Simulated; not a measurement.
ZrCo$_{3}$B$_{2}$ in the program, settings compared

Run with:

```bash
dft run input.yaml --threads 1 --pin off --max-ram 2560MiB --backend cpu --events-out ev --progress --plain --runs-dir out
```

The input file (plane waves):

```yaml
crystal:
  lattice:
    - [2.42001, 4.191578, 0.0]
    - [-2.42001, 4.191578, 0.0]
    - [0.0, 0.0, 2.927674]
  atoms:
    - { symbol: Zr, position: [0.0, 0.0, 0.0] }
    - { symbol: B, position: [0.3333, 0.3334, 0.0] }
    - { symbol: B, position: [0.6666, 0.6667, 0.0] }
    - { symbol: Co, position: [0.5, 0.5, 0.5] }
    - { symbol: Co, position: [0.5, 0.0, 0.5] }
    - { symbol: Co, position: [0.0, 0.5, 0.5] }
  symmetry: { tolerance: 0.0003 }
kpoints:
  mp_grid: { grid: [4, 4, 6], shift: [0, 0, 0] }
magnetization:
  spin_polarized: false
scf:
  occupations: { method: fermi_dirac }
hamiltonian:
  pseudopotentials: { kind: paw }
  xc: pbe
basis:
  ecutwfc: 420
output:
  forces: true
  stress: true
  eigenvalues: true
```

Origin of the cell: a known structure type with other elements, at an estimated volume, so it need not be a known compound.

The smearing width isn't typed, so it takes its default of 0.1 eV.

Output of this run (shortened):

```
SCF iter   1: F=—  HF=-19877.528744 eV  Δρ=4.29e-3  dr2=5.20e-3
SCF iter   2: F=—  HF=-19877.528046 eV  Δρ=1.92e-3  dr2=1.20e-3
SCF iter   3: F=—  HF=-19877.527659 eV  Δρ=5.35e-4  dr2=1.37e-4
SCF iter   4: F=—  HF=-19877.527641 eV  Δρ=1.77e-4  dr2=1.18e-5
SCF iter   5: F=—  HF=-19877.527556 eV  Δρ=4.38e-5  dr2=5.90e-7
SCF iter   6: F=-19877.527556 eV  HF=-19877.527556 eV  Δρ=1.01e-5  dr2=3.44e-8
SCF 1 converged in 6 iterations: F = -19877.527556 eV  dr2 = 3.44e-8
SCF converged after 6 iterations
Free energy (F): -19877.527556 eV
Harris-Foulkes:  -19877.527556 eV  (|F-HF|=2.79e-9)
Internal energy: -19877.457071 eV  (E = F + TS)
E sigma→0 (E₀):  -19877.492314 eV
Entropy (-TS):   -0.070485 eV (-11.747 meV/atom)
Fermi energy:    18.558674 eV
--- Per-component energies (eV) ---
  E_band       = -726.196566
  E_kinetic    = 1811.707409
  E_local      = -10330.536780  (includes V_loc(G=0)·N_el)
  E_nonlocal   = 1457.300691
  E_hartree    = 4389.932134
  E_xc         = -711.924189
  E_vxc        = -895.032844  (∫ρ·V_xc dr)
  E_paw        = -7654.456290  (= ΣΔE_a)
  E_vpaw       = -1549.489257  (= ΣTr[D̂ρ^β])
  E_aug_tail   = 0.000266  (compensation charges beyond the density's cutoff)
  E_ewald      = -8839.480312
  E_smearing   = -0.070485  (= −TS)
  Σ components = -19877.527556   (vs F -19877.527556, Δ=0.00e0)
--- Forces (eV/Å), atoms counted from 1 ---
  atom   1  Zr    -0.000000    -0.000000     0.000000
  atom   2  B     -0.000000     0.000000    -0.000000
  atom   3  B      0.000000    -0.000000     0.000000
  atom   4  Co     0.000000    -0.000000     0.000000
  atom   5  Co     0.000000    -0.000000     0.000000
  atom   6  Co     0.000000     0.000000     0.000000
  max |Σ_I F_I| component: 0.0 eV/Å
--- Stress (GPa, compression-positive) ---
       10.636930       0.000000      -0.000000
       -0.000000      10.636930      -0.000000
       -0.000000      -0.000000      13.648708
  P = ⅓ Tr σ = 11.6409 GPa (116.409 kbar)
```

The same input was run again with these changes:

1. `hamiltonian.hubbard` default → { sites: [{ species: Co, l: d, u_eff: 1.0 }], double_counting: fll }; `magnetization` { spin_polarized: false } → { spin_polarized: true } (starts: random); typed moments: Zr1 -1, B2 -4, B3 4, Co4 2, Co5 -0.5, Co6 -1
2. `magnetization` { spin_polarized: false } → { spin_polarized: true } (starts: flip); typed moments: none
3. `scf.n_extra_bands` default → 8
4. `scf.lower_state_search` default → "off"

```csv
run,end,SCF iterations,P (GPa),max force component (eV/Å),gap on mesh (eV),moment (μB),ΔE(σ→0) (meV/atom)
base,converged,6,11.64,0.000,–,–,0
1,converged,37,11.23,0.002,–,0.00,–
2,converged,16,11.64,0.000,–,0.00,0.00
3,converged,6,11.64,0.000,–,–,0.00
4,converged,6,11.64,0.000,–,–,0.00
```

Energies are compared only where functional, datasets, charge and starting cell are the same.

Caveats of the base run: no spin polarisation, so a magnetic state may lie lower; the k mesh is coarse if the cell is a metal.

Run 1: a starting moment was lost; no moments, though an odd count or open d shells may carry them; typed moments were cut to what the open shells hold.
Run 2: no moments, though an odd count or open d shells may carry them; spin is on but no moment was typed.

The base run ran for 2.7 s on 1 thread of Intel(R) Xeon(R) Platinum 8259CL CPU @ 2.50GHz (Skylake/Cascade Lake), on a shared host, peak memory 0.49 GiB, from the program's own first density.
